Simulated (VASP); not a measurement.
# A VASP study of GaAs (PBE): structure first, properties next, part 2 of 6

What structure and properties does PBE give GaAs, and how near are they to the measured ones? The start is a cell from a database of measured crystal structures.

VASP 6.6.1, plane waves and PAW; the level of theory is named at each step.

So far, gap on the k-mesh (eV): step 2 (full relaxation (PBE)) 0.160; step 3 (second relaxation) 0.160. The relaxed cell has a = 5.745 Å (conventional setting).

### Step 4. Density, ELF and potential (PBE)

Level of this step: PBE; plane waves and PAW (Ga_d, As) (VASP).

A single point on the relaxed cell gives a clean self-consistent state, with density, ELF and potential written out.

File INCAR:

```
SYSTEM = GaAs
PREC = Accurate
ENCUT = 400
EDIFF = 1E-06
NELM = 100
ISMEAR = 0
SIGMA = 0.05
LREAL = .FALSE.
ALGO = Normal
GGA = PE
NBANDS = 15
LORBIT = 11
LWAVE = .FALSE.
LCHARG = .TRUE.
ISIF = 2
LELF = .TRUE.
LVHAR = .TRUE.
```

File POSCAR:

```
GaAs
1.0
    0.0000000000      2.8722583366      2.8722583366
    2.8722583366      0.0000000000      2.8722583366
    2.8722583366      2.8722583366      0.0000000000
Ga As
1 1
Direct
    0.0000000000      0.0000000000      0.0000000000
    0.2500000000      0.2500000000      0.2500000000
```

File KPOINTS:

```
Automatic mesh
0
Gamma
6 6 6
0 0 0
```

PAW data sets: Ga_d and As (PBE family, release 64).

Run with:

```console
> mpirun -np 2 vasp_std
```

Output:

```text
[banner, memory and clock lines left out]
running    2 mpi-ranks, on    1 nodes
 distrk:  each k-point on    2 cores,    1 groups
 distr:  one band on    1 cores,    2 groups

 POSCAR found type information on POSCAR GaAs
 POSCAR found :  2 types and       2 ions
 LDA part: xc-table for (Slater+PW92), standard interpolation
|                                                                             |
|           W    W    AA    RRRRR   N    N  II  N    N   GGGG   !!!           |
|           W    W   A  A   R    R  NN   N  II  NN   N  G    G  !!!           |
|           W    W  A    A  R    R  N N  N  II  N N  N  G       !!!           |
|           W WW W  AAAAAA  RRRRR   N  N N  II  N  N N  G  GGG   !            |
|           WW  WW  A    A  R   R   N   NN  II  N   NN  G    G                |
|           W    W  A    A  R    R  N    N  II  N    N   GGGG   !!!           |
|                                                                             |
|     The number of bands has been changed from the values supplied in        |
|     The orbitals not found in the WAVECAR file will be initialized with     |
|     random numbers, which is usually adequate. For correlated               |
|     calculations, however, you should redo the groundstate calculation.     |
|     I found NBANDS = 15. Now, NBANDS = 16.                                  |
|                                                                             |

 POSCAR, INCAR and KPOINTS ok, starting setup
 FFT: planning ... GRIDC
 FFT: planning ... GRID_SOFT
 FFT: planning ... GRID
 WAVECAR not read
 entering main loop
       N       E                     dE             d eps       ncg     rms          rms(c)
DAV:   1     0.739241178599E+02    0.73924E+02   -0.79329E+03   528   0.133E+03
DAV:   2    -0.249943439299E+01   -0.76424E+02   -0.72834E+02   592   0.265E+02
DAV:   3    -0.832125005459E+01   -0.58218E+01   -0.58084E+01   576   0.612E+01
DAV:   4    -0.840365746564E+01   -0.82407E-01   -0.82400E-01   656   0.832E+00
DAV:   5    -0.840471192329E+01   -0.10545E-02   -0.10544E-02   624   0.838E-01    0.277E+00
DAV:   6    -0.826240895375E+01    0.14230E+00   -0.21425E-01   776   0.749E+00    0.166E+00
DAV:   7    -0.824532341673E+01    0.17086E-01   -0.59052E-02   632   0.167E+00    0.561E-01
DAV:   8    -0.824630397213E+01   -0.98056E-03   -0.10208E-02   608   0.113E+00    0.937E-02
DAV:   9    -0.824671489095E+01   -0.41092E-03   -0.95945E-04   624   0.387E-01    0.536E-02
DAV:  10    -0.824678728558E+01   -0.72395E-04   -0.69911E-05   672   0.764E-02    0.292E-02
DAV:  11    -0.824684378562E+01   -0.56500E-04   -0.80467E-05   568   0.662E-02    0.360E-03
DAV:  12    -0.824684410359E+01   -0.31797E-06   -0.12414E-06   552   0.144E-02
   1 F= -.82468441E+01 E0= -.82468269E+01  d E =-.344196E-04
```

It took 4.6 s on 2 MPI ranks of Intel Xeon Platinum 8488C (Sapphire Rapids), shared host; peak memory 0.25 GiB; 8.2 s of CPU time.

Parts of OUTCAR (step 4):

```text
The static configuration has the point symmetry T_d .

 Found     16 irreducible k-points:

   k-points           NKPTS =     16   k-points in BZ     NKDIM =     16   number of bands    NBANDS=     16

   NELECT =      18.0000    total number of electrons

 E-fermi :   3.5916

 k-point     1 :       0.0000    0.0000    0.0000
  band No.  band energies     occupation
    ...
      5     -11.1706      2.00000
      6      -8.8912      2.00000
      7       3.5042      1.98656
      8       3.5042      1.98656
      9       3.5042      1.98656
     10       3.6641      0.04032
     11       7.2084      0.00000
     12       7.2084      0.00000
     13       7.2084      0.00000
     14      10.9408      0.00000
    ...

 k-point     2 :       0.1667    0.0000    0.0000
  band No.  band energies     occupation
    ...
      5     -11.1708      2.00000
      6      -8.5931      2.00000
      7       0.7980      2.00000
      8       3.1497      2.00000
      9       3.1497      2.00000
     10       4.9357      0.00000
     11       7.7254      0.00000
     12       7.7254      0.00000
     13       8.0355      0.00000
     14      12.2703      0.00000
    ...

  Total       -0.0117519     -0.0117519     -0.0117519     -0.0000000     -0.0000000      0.0000000
  in kB       -0.3973001     -0.3973001     -0.3973001     -0.0000000     -0.0000000      0.0000000
  external PRESSURE =      -0.3973001 kB  Pullay stress =       0.0000000 kB

 POSITION                                       TOTAL-FORCE (eV/Angst)
 -----------------------------------------------------------------------------------
      0.00000      0.00000      0.00000         0.000000      0.000000     -0.000000
      1.43613      1.43613      1.43613        -0.000000     -0.000000      0.000000
 -----------------------------------------------------------------------------------
    total drift:                                0.000003      0.000003      0.000003

  FREE ENERGIE OF THE ION-ELECTRON SYSTEM (eV)
  ---------------------------------------------------
  free  energy   TOTEN  =        -8.2468441036 eV

  energy  without entropy=       -8.2468096840  energy(sigma->0) =       -8.24682689

[... 10 parts as in an earlier step ...]

[... 3 further parts left out ...]
```

Numbers from this step:

* SCF cycles: 12
* bands: 16
* pressure: -0.03973 GPa

Valence electrons inside each PAW sphere by angular momentum. Sphere charges, by row:

| atom | s (e) | p (e) | d (e) | tot (e) |
| --- | --- | --- | --- | --- |
| Ga1 | 0.879 | 0.758 | 9.986 | 11.62 |
| As2 | 1.21 | 1.57 | 0.028 | 2.808 |

Valence density in the ac plane of a cell with a along [110], b along [-110] and c along [001] of the cube at fractional y = 0.000, with atoms of Ga and As within 0.2 Å of it. It is the smooth field of the valence electrons, not physical close to the nuclei.

Ten steps, logarithmic in the rise over the least value, from '_' (0 e/Å³) to '@' (14 e/Å³), each cell a mean:
```
@@%%==------------==%%@@@@**--------------**@@
##++----------------++##**==--------------==**
------------------------------==------==------
::::------....------::::::::----::__::----::::
::::::----::::----::::::::::------..------::::
..::::------------::::....::::----------::::..
....::::--------::::........::::------::::....
......::::::::::::..........::::::::::::::....
........::::::::................::::::........
..............................................
..............................................
::::................::::::::..............::::
::::::............::::::::::::..........::::::
++--::::........::::--++==--::::......::::--==
%%**--::::....::::--**%%##++::::::..::::::++##
@@%%++::::::::::::++%%@@@@##--::::::::::--##@@
```
Columns run along a (8.1 Å), rows up along c (5.7 Å), edges of the conventional cell, whose origin can differ from the input's. Atoms in or near the plane, at fractional coordinates: Ga at (0.50, 0.00), Ga at (0.00, 0.00), As at (0.75, 0.75), As at (0.25, 0.75).

Electrostatic potential energy in the ac plane of a cell with a along [110], b along [-110] and c along [001] of the cube at fractional y = 0.000, with atoms of Ga and As within 0.2 Å of it. With pseudopotentials it is smooth inside the atoms' cores, unlike the true potential.

Values in eV, 9 rows by 16 columns, each cell a mean:
```
-40 -21  -3  -7  -9  -3 -12 -36 -40 -21  -3  -7  -9  -3 -12 -36
 -8  -3 -15 -38 -36 -26  -3  -6  -8  -3 -15 -38 -36 -26  -3  -6
  2   0 -18 -38 -30 -32  -2   2   2   0 -18 -38 -30 -32  -2   2
  4   3  -2 -15 -19  -6   2   4   4   3  -2 -15 -19  -6   2   4
  4   4   3   2   2   3   4   4   4   4   3   2   2   3   4   4
  4   4   4   3   3   4   4   4   4   4   4   3   3   4   4   4
  2   2   3   4   4   3   3   2   2   2   3   4   4   3   3   2
-16  -5   1   3   3   2  -2 -13 -16  -5   1   3   3   2  -2 -13
-44 -26  -2   2   2   0 -15 -41 -44 -26  -2   2   2   0 -15 -41
```
Columns run along a (8.1 Å; values clipped at the 3rd and 97th percentile), rows up along c (5.7 Å), edges of the conventional cell, whose origin can differ from the input's. Atoms in or near the plane, at fractional coordinates: Ga at (0.50, 0.00), Ga at (0.00, 0.00), As at (0.75, 0.75), As at (0.25, 0.75).

ELF in the ac plane of a cell with a along [110], b along [-110] and c along [001] of the cube at fractional y = 0.000, with atoms of Ga and As within 0.2 Å of it. It is the smooth field of the valence electrons, not physical close to the nuclei.

Ten even steps from '0' (0.01) to '9' (0.87), each cell a mean:
```
01468888641003578887420
23589999853224799999742
34799889974336998789953
35898668985336997579963
13788668873125887678852
02578888752013688888631
00368888630001478887410
00135665310000246664100
00001221000000012321000
00000000000000000000000
00000000000000000000000
21100000011221000000012
32210000122332100000123
33220000223333210001233
12322112232112221112221
11334444331102344444320
```
Columns run along a (8.1 Å), rows up along c (5.7 Å), edges of the conventional cell, whose origin can differ from the input's. Atoms in or near the plane, at fractional coordinates: Ga at (0.50, 0.00), Ga at (0.00, 0.00), As at (0.75, 0.75), As at (0.25, 0.75).

In this run the pressure is -0.04 GPa, small enough to go on.

### Step 5. Band structure (PBE)

The mesh alone shows little of the dispersion and can miss band extrema, so KPOINTS_OPT adds a path through the symmetry points after the self-consistent cycle.

File INCAR:

```
SYSTEM = GaAs
PREC = Accurate
ENCUT = 400
EDIFF = 1E-06
NELM = 100
ISMEAR = 0
SIGMA = 0.05
LREAL = .FALSE.
ALGO = Normal
GGA = PE
NBANDS = 21
LORBIT = 11
LWAVE = .FALSE.
LCHARG = .FALSE.
KPAR = 2
```

POSCAR is that of step 4.

KPOINTS is that of step 4.

File KPOINTS_OPT:

```
Line mode
16
Line-mode
Reciprocal
  0.00000000   0.00000000   0.00000000 GAMMA
  0.50000000   0.00000000   0.50000000 X

  0.50000000   0.00000000   0.50000000 X
  0.50000000   0.25000000   0.75000000 W

  0.50000000   0.25000000   0.75000000 W
  0.37500000   0.37500000   0.75000000 K

  0.37500000   0.37500000   0.75000000 K
  0.00000000   0.00000000   0.00000000 GAMMA

  0.00000000   0.00000000   0.00000000 GAMMA
  0.50000000   0.50000000   0.50000000 L

  0.50000000   0.50000000   0.50000000 L
  0.62500000   0.25000000   0.62500000 U

  0.62500000   0.25000000   0.62500000 U
  0.50000000   0.25000000   0.75000000 W

  0.50000000   0.25000000   0.75000000 W
  0.50000000   0.50000000   0.50000000 L

  0.50000000   0.50000000   0.50000000 L
  0.37500000   0.37500000   0.75000000 K

  0.62500000   0.25000000   0.62500000 U
  0.50000000   0.00000000   0.50000000 X
```

Run with:

```console
> mpirun -np 2 vasp_std
```

Output:

```text
[... set-up lines as in an earlier step ...]
 entering main loop
       N       E                     dE             d eps       ncg     rms          rms(c)
DAV:   1     0.934392202603E+02    0.93439E+02   -0.72545E+03   729   0.103E+03
DAV:   2     0.514246981853E+00   -0.92925E+02   -0.85858E+02   715   0.270E+02
DAV:   3    -0.825178479871E+01   -0.87660E+01   -0.86979E+01   801   0.590E+01
DAV:   4    -0.840293670139E+01   -0.15115E+00   -0.15110E+00   772   0.821E+00
DAV:   5    -0.840469376873E+01   -0.17571E-02   -0.17570E-02   799   0.865E-01    0.277E+00
DAV:   6    -0.826240006138E+01    0.14229E+00   -0.15867E-01  1007   0.571E+00    0.166E+00
DAV:   7    -0.824527083349E+01    0.17129E-01   -0.50276E-02   799   0.128E+00    0.564E-01
DAV:   8    -0.824629356855E+01   -0.10227E-02   -0.89636E-03   752   0.822E-01    0.955E-02
DAV:   9    -0.824671467641E+01   -0.42111E-03   -0.85938E-04   780   0.292E-01    0.547E-02
DAV:  10    -0.824678590491E+01   -0.71228E-04   -0.57571E-05   796   0.532E-02    0.301E-02
DAV:  11    -0.824684379285E+01   -0.57888E-04   -0.69216E-05   722   0.469E-02    0.309E-03
DAV:  12    -0.824684414034E+01   -0.34748E-06   -0.11664E-06   782   0.911E-03
   1 F= -.82468441E+01 E0= -.82468269E+01  d E =-.344421E-04
 Start KPOINTS_OPT (optional k-point list driver)
k-point batch [1-16\160]
       N       E                     dE             ncg
DAV:   1    -0.235755549295E+03   -0.47912E+04      728
DAV:   2    -0.176750610032E+04   -0.15318E+04      730
DAV:   3    -0.191995756354E+04   -0.15245E+03      756
DAV:   4    -0.192264234563E+04   -0.26848E+01      825
DAV:   5    -0.192266871128E+04   -0.26366E-01      792
DAV:   6    -0.192266934071E+04   -0.62942E-03      859
DAV:   7    -0.192266935919E+04   -0.18487E-04      809
DAV:   8    -0.192266935973E+04   -0.53554E-06      619
[...]
k-point batch [145-160\160]
       N       E                     dE             ncg
DAV:   1    -0.322721794107E+03   -0.92540E+04      733
DAV:   2    -0.188779423920E+04   -0.15651E+04      731
DAV:   3    -0.204824678190E+04   -0.16045E+03      837
DAV:   4    -0.205139110345E+04   -0.31443E+01      792
DAV:   5    -0.205142213427E+04   -0.31031E-01      779
DAV:   6    -0.205142318129E+04   -0.10470E-02      978
DAV:   7    -0.205142319309E+04   -0.11805E-04      755
DAV:   8    -0.205142319353E+04   -0.44047E-06      685
```

It took 24 s on 2 MPI ranks; peak memory 0.31 GiB; 47 s of CPU time.

OUTCAR, selected parts (step 5):

```text
   k-points           NKPTS =     16   k-points in BZ     NKDIM =     16   number of bands    NBANDS=     21

   NELECT =      18.0000    total number of electrons

 E-fermi :   3.5916

 k-point     1 :       0.0000    0.0000    0.0000
  band No.  band energies     occupation
    ...
      5     -11.1707      2.00000
      6      -8.8912      2.00000
      7       3.5042      1.98655
      8       3.5042      1.98655
      9       3.5042      1.98655
     10       3.6641      0.04035
     11       7.2084      0.00000
     12       7.2084      0.00000
     13       7.2084      0.00000
     14      10.9408      0.00000
    ...

  Total       -0.0120322     -0.0120322     -0.0120322      0.0000000     -0.0000000      0.0000000
  in kB       -0.4067773     -0.4067773     -0.4067773      0.0000000     -0.0000000      0.0000000
  external PRESSURE =      -0.4067773 kB  Pullay stress =       0.0000000 kB

 POSITION                                       TOTAL-FORCE (eV/Angst)
 -----------------------------------------------------------------------------------
      0.00000      0.00000      0.00000        -0.000000     -0.000000      0.000000
      1.43613      1.43613      1.43613         0.000000      0.000000     -0.000000
 -----------------------------------------------------------------------------------
    total drift:                                0.000003      0.000003      0.000003

  FREE ENERGIE OF THE ION-ELECTRON SYSTEM (eV)
  ---------------------------------------------------
  free  energy   TOTEN  =        -8.2468441403 eV

  energy  without entropy=       -8.2468096982  energy(sigma->0) =       -8.24682692

[... 10 parts as in an earlier step ...]

[... 6 further parts left out ...]
```

Spin-orbit coupling is off here; it would split degenerate levels, and it lifts a valence top of As p states by about 0.1 eV.

This step gave:

```
bands                             : 21
pressure                          : -0.04068 GPa
least gap on mesh and path        : 0.1597 eV
least direct gap on mesh and path : 0.1599 eV
```

Electronic bands along the path, in eV, zero at the valence-band top; v1 is the highest filled band, c1 the lowest empty one:

| point | v3 | v2 | v1 | c1 | c2 | c3 | c4 |
| --- | --- | --- | --- | --- | --- | --- | --- |
| Γ | 0.00 | 0.00 | 0.00 | 0.16 | 3.70 | 3.70 | 3.70 |
| 0.47 of the way | -3.81 | -1.46 | -1.46 | 2.09 | 3.16 | 6.16 | 6.16 |
| X | -6.61 | -2.52 | -2.52 | 1.54 | 1.67 | 9.78 | 9.78 |
| 0.53 of the way | -6.52 | -2.99 | -2.89 | 2.71 | 2.83 | 7.70 | 7.92 |
| W | -6.44 | -3.32 | -3.13 | 4.39 | 4.69 | 5.25 | 6.01 |
| 0.47 of the way | -6.44 | -3.51 | -2.65 | 3.02 | 4.58 | 6.36 | 6.81 |
| K | -6.44 | -3.62 | -2.12 | 1.98 | 4.52 | 7.69 | 7.83 |
| 0.47 of the way | -4.72 | -2.49 | -0.73 | 2.54 | 4.82 | 4.87 | 5.52 |
| Γ | 0.00 | 0.00 | 0.00 | 0.16 | 3.70 | 3.70 | 3.70 |
| 0.53 of the way | -4.31 | -0.69 | -0.69 | 1.24 | 4.57 | 4.57 | 5.99 |
| L | -6.39 | -1.07 | -1.07 | 0.86 | 4.61 | 4.61 | 7.70 |
| 0.47 of the way | -6.30 | -2.73 | -1.48 | 2.25 | 4.51 | 5.62 | 7.50 |
| U | -6.44 | -3.62 | -2.12 | 1.98 | 4.52 | 7.69 | 7.83 |
| 0.53 of the way | -6.44 | -3.51 | -2.65 | 3.02 | 4.58 | 6.36 | 6.81 |
| W | -6.44 | -3.32 | -3.13 | 4.39 | 4.69 | 5.25 | 6.01 |
| 0.53 of the way | -6.28 | -2.94 | -1.73 | 2.74 | 4.16 | 6.05 | 7.51 |
| L | -6.39 | -1.07 | -1.07 | 0.86 | 4.61 | 4.61 | 7.70 |
| 0.53 of the way | -6.29 | -2.97 | -1.57 | 2.31 | 4.70 | 5.90 | 7.24 |
| K | -6.44 | -3.62 | -2.12 | 1.98 | 4.52 | 7.69 | 7.83 |
| jump to U | -6.44 | -3.62 | -2.12 | 1.98 | 4.52 | 7.69 | 7.83 |
| 0.53 of the way | -6.57 | -2.96 | -2.43 | 1.68 | 2.45 | 8.94 | 9.17 |
| X | -6.61 | -2.52 | -2.52 | 1.54 | 1.67 | 9.78 | 9.78 |

Of the projections kept (Ga, As), the largest for each band there; the rest of the weight can lie on other orbitals:

| point | v3 | v2 | v1 | c1 | c2 | c3 | c4 |
| --- | --- | --- | --- | --- | --- | --- | --- |
| Γ | As 0.75 | As 0.75 | As 0.75 | Ga 0.56 | Ga 0.80 | Ga 0.80 | Ga 0.80 |
| X | Ga 0.75 | As 0.62 | As 0.62 | Ga 0.66 | Ga 0.61 | Ga 0.57 | Ga 0.57 |
| W | Ga 0.77 | As 0.64 | As 0.57 | As 0.57 | As 0.73 | Ga 0.74 | Ga 0.76 |
| K | Ga 0.75 | As 0.60 | As 0.63 | Ga 0.62 | As 0.54 | Ga 0.62 | Ga 0.57 |
| Γ | As 0.75 | As 0.75 | As 0.75 | Ga 0.56 | Ga 0.80 | Ga 0.80 | Ga 0.80 |
| L | Ga 0.64 | As 0.67 | As 0.67 | Ga 0.63 | Ga 0.68 | Ga 0.68 | As 0.59 |

The electronic bands as a text plot (rows in eV, shown from -6.6 to 3.7 only):

```
    3.5 |+          +            ++                 +         +
    3.1 | +++++     +  +
    2.6 |                  +++                  +    +         +
    2.2 |  ++  +   +    +++   ++            ++++      +    +++
    1.8 | +  ++ +++                        +              +   +++
    1.3 |      +++              +   +++                + +
    0.9 |                          +   ++++             +
    0.5 |+                       +
    0.1 |*                      **+*
   -0.4 |**                   ****  **
   -0.8 |  *                 *     *  ***
   -1.2 |   *              **  *         ***          *****
   -1.7 | *  *            *   * *          ***       * * * **
   -2.1 |  *  **        **          *         **    *     *  **
   -2.5 |       ***    *     *              *   *  *  *        **
   -3.0 |          ****     *  *                 **  *     *   *
   -3.4 |   *        ***   *         *       *  *****       * *
   -3.8 |               ***   *               **             *
   -4.2 |    *                        *
   -4.7 |     *              *
   -5.1 |                              *
   -5.5 |      *            *
   -6.0 |                  *            *
   -6.4 |       ***********              ************************
         Γ       X    W  K        Γ      L     U  W     L   K|U X
```

The path finds the gap of the mesh within 0.02 eV, so the mesh comes close to both band edges.

(Continued in part 3 of 6.)

[Lines on the potential files, build, host, timing and source positions are cut from VASP's logs without a mark.]

[Logs are printed without paths, hosts, clocks, repeated set-up lines and the standing remarks that a program may print on its own settings, such as how far it seeks lower states.]

[Hosts, paths, dates, database ids (printed as entryN), source tags and the programs' standing remarks are cut or masked in the printed files.]

[A measured line is paired with the nearest computed mode of its activity, which favours agreement.]

[In band tables of VASP the shares of atoms and orbitals are scaled to a sum of 1 inside the atoms' spheres.]
